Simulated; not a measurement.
YN (zincblende): G0W0 against its settings

YN built on the zincblende prototype, relaxed with r2SCAN; one-shot G0W0 without spin-orbit coupling. Spin-unpolarised throughout. Whether this structure exists isn't addressed.

```yaml
crystal:
  lattice:
    - [0.00000, 2.63372, 2.63372]
    - [2.63372, 0.00000, 2.63372]
    - [2.63372, 2.63372, 0.00000]
  atoms:
    - { symbol: Y, position: [0.00000, 0.00000, 0.00000] }
    - { symbol: N, position: [0.25000, 0.25000, 0.25000] }
```

Gaps are read over the mesh points alone. G0W0 values are finite-basis, finite-mesh values.

| start | potentials | frequency model | mesh | empty bands | screening cutoff (eV) | Kohn-Sham gap (eV) | G0W0 gap (eV) | rough cost |
| --- | --- | --- | --- | --- | --- | --- | --- | --- |
| PBE | PAW | contour deformation | 4×4×4 | 59 | 80 | 2.08 | 2.36 | 9 core-seconds |
| PBE | PAW | contour deformation | 4×4×4 | 137 | 140 | 2.08 | 2.57 | 27 core-seconds |
| PBE | PAW | contour deformation | 4×4×4 | 252 | 210 | 2.08 | 2.66 | 80 core-seconds |
| HSE06 | PAW | contour deformation | 4×4×4 | 137 | 140 | 3.06 | 3.08 | 60 core-seconds |
| LDA | PAW | contour deformation | 4×4×4 | 137 | 140 | 1.99 | 2.63 | 27 core-seconds |
| r2SCAN | PAW | contour deformation | 4×4×4 | 137 | 140 | 2.51 | 2.74 | 28 core-seconds |
| PBE | PAW | Godby-Needs pole | 4×4×4 | 137 | 140 | 2.08 | 2.47 | 30 core-seconds |
| PBE | PAW | contour deformation | 6×6×6 | 59 | 80 | 2.08 | 2.34 | 40 core-seconds |
| PBE | norm-conserving | contour deformation | 4×4×4 | 137 | 140 | 2.08 | 2.57 | 60 core-seconds |

G0W0 moves the gap on the mesh from 2.08 eV (PBE) to 2.66 eV (W to Γ). Renormalisation factors Z lie between 0.70 and 0.79.

Raising bands and cutoff together moves the gap by +0.21 eV (80 to 140 eV), then +0.09 eV (140 to 210 eV); the last step is still large, so the basis limit isn't reached. Starting from HSE06 (3.06 eV against PBE's 2.08 eV) gives 3.08 eV, +0.51 eV from G0W0@PBE at the same screening cutoff. Starting from LDA (1.99 eV against PBE's 2.08 eV) gives 2.63 eV, +0.06 eV from G0W0@PBE at the same screening cutoff. Starting from r2SCAN (2.51 eV against PBE's 2.08 eV) gives 2.74 eV, +0.17 eV from G0W0@PBE at the same screening cutoff. The Godby-Needs plasmon pole differs from contour deformation by -0.10 eV. A 6×6×6 mesh in place of 4×4×4 changes the opening over PBE by -0.02 eV (the gap on the mesh by -0.02 eV). Norm-conserving potentials (wave cutoff 1240 eV against 420 eV) shift the quasiparticle gap by 0.00 eV and the PBE gap by 0.00 eV. r2SCAN runs take a wave cutoff of 500 eV.

Hardware used for the timed runs behind this: 2 threads of Intel Xeon Platinum 8488C (Sapphire Rapids). The hosts were shared with other jobs. The program was a development build.
